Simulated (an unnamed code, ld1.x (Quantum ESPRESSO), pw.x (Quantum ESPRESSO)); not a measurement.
nitrogen (N): does the ultrasoft potential hold in the solid?

ld1.x (Quantum ESPRESSO) 7.5 input, shortened:

```
&input
   title='N', zed=7., rel=1, dft='PBESOL', iswitch=3,
   config='[He] 2s2 2p3 3d-2'
 /
 &inputp
   pseudotype=3, tm=.true., lloc=-1, rcloc=1.45,
   nlcc=.false.,
   which_augfun='PSQ', rmatch_augfun=0.80
 /
6
2S  1  0   2.00   0.00  0.85  0.90  0.0
2S  1  0   0.00   3.40  0.85  0.90  0.0
2P  2  1   3.00   0.00  2.00  2.70  0.0
2P  2  1   0.00  -0.15  2.00  2.70  0.0
3D  3  2  -2.00   0.35  2.10  2.35  0.0
3D  3  2  -2.00   2.30  2.10  2.35  0.0
 &test
   configts(1)='2s2 2p3'
 /
```

Crystal test: sc N in pw.x 7.5, no spin, 18³ k-points, Fermi–Dirac smearing 0.01 Ry, cutoffs 60/900 Ry. The reference is all-electron LAPW (unnamed code) with the same functional, mesh and smearing; V0 and B0 come from Birch–Murnaghan fits to the pressures at five volumes. Errors are pseudo minus all-electron; Δ is the rms difference of the E(V) curves that follow from these fits, minima aligned, over ±6 % about the mean V0. Mesh and smearing are coarse, so the numbers serve the comparison and aren't converged zero-temperature values; the lattice is a test structure that the element need not adopt. Spin polarisation is left out.

```tsv
V (Å³/atom)	P all-electron (GPa)	P pseudo (GPa)
5.900	12.35	156.52
6.056	5.35	149.86
6.211	-1.16	140.55
6.366	-7.01	130.00
6.522	-12.12	117.98
```

All-electron: a0 = 1.835 Å (V0 = 6.18 Å³/atom), B0 = 247.3 GPa.

Pseudopotential: converged, but broken (pressure over 100 GPa off). The pressure does not cross zero within the volumes sampled, so no fit is given. The largest radius (2.70 bohr) exceeds half the bond length (1.74 bohr), so the spheres overlap, which is one possible source of error among others. A pressure error of this size marks a broken potential; the numbers have no physical meaning.

Task: At the middle volume, how do free energy and pressure move when the wave cutoff is lowered (ecutrho held at 900 Ry)?

Result:

| cutoff (Ry) | shift of F (meV/atom) | shift of P (GPa) |
| --- | --- | --- |
| 27 | +317.4 | -16.41 |
| 36 | +56.8 | -5.41 |
| 48 | +6.1 | -0.96 |

The run at the middle volume (220 k-points, 9 iterations) took about 9.1 s on one core of a shared host (Neoverse-V2, 32 threads, 247 GiB, load 14).
